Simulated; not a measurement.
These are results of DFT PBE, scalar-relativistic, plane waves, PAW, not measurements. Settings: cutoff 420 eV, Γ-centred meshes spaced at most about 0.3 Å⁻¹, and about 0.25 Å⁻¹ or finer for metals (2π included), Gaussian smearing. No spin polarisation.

All energies are static (0 K, no zero-point motion).

Two relaxed structures of Sc3B2N:

1.

Space group I4/mmm (No. 139). a = 5.270 Å, b = 5.270 Å, c = 7.254 Å, α = 90.00°, β = 90.00°, γ = 90.00°
```json
{"atom": "Sc", "site": "4c", "symmetry": "mmm.", "x": "0.0000", "y": "0.5000", "z": "0.0000"}
{"atom": "Sc", "site": "2b", "symmetry": "4/mmm", "x": "0.0000", "y": "0.0000", "z": "0.5000"}
{"atom": "B", "site": "4e", "symmetry": "4mm", "x": "0.0000", "y": "0.0000", "z": "0.8113"}
{"atom": "N", "site": "2a", "symmetry": "4/mmm", "x": "0.0000", "y": "0.0000", "z": "0.0000"}
```

2.

Space group I4/mmm (No. 139). a = 5.053 Å, b = 5.053 Å, c = 7.468 Å, α = 90.00°, β = 90.00°, γ = 90.00°
| atom | site | symmetry | x | y | z |
| --- | --- | --- | --- | --- | --- |
| Sc | 4d | -4m2 | 0.0000 | 0.5000 | 0.2500 |
| Sc | 2b | 4/mmm | 0.5000 | 0.5000 | 0.0000 |
| B | 4e | 4mm | 0.5000 | 0.5000 | 0.3146 |
| N | 2a | 4/mmm | 0.0000 | 0.0000 | 0.0000 |

Task: Which arrangement of the elements on these sites is preferred, and by what margin?

Result: Cell 2 is lower, by 0.48 eV/atom. The two share one framework of sites and differ in which element sits where. Cell 1 has space group I4/mmm (No. 139), 16.8 Å³/atom and no gap on its mesh; cell 2 has space group I4/mmm (No. 139), 15.9 Å³/atom and no gap. Counting B or Sc atoms around N (for each partner element, those within 1.25 times its shortest distance or 1.15 times the sum of covalent radii, where it is the nearest in units of that sum or under 1.3; a plus sign parts groups by distance over the sum of covalent radii), cell 1 has N 2+4 and cell 2 has N 2. The denser one is the lower, and pressure would at first widen the difference. In cell 1, Sc on a site of symmetry mmm has 2 N at 2.63 Å, 2 Sc at 2.63 Å and 4 B at 2.97 Å; around B lie 1 N at 1.37 Å, 1 Sc at 2.26 Å, 1 B at 2.74 Å and 4 Sc at 2.97 Å; around N lie 2 B at 1.37 Å and 4 Sc at 2.63 Å; 1 more site not described. In cell 2, around Sc on a site of symmetry -4m2 lie 4 B at 2.57 Å; B has 1 N at 1.38 Å, 1 Sc at 2.35 Å and 4 Sc at 2.57 Å; around N lie 2 B at 1.38 Å; 1 more site not described. Both come from invented guesses. The lowest form computed isn't among them: it has space group P4mm (No. 99), 13.9 Å³/atom and lies 0.59 eV/atom below the best shown.
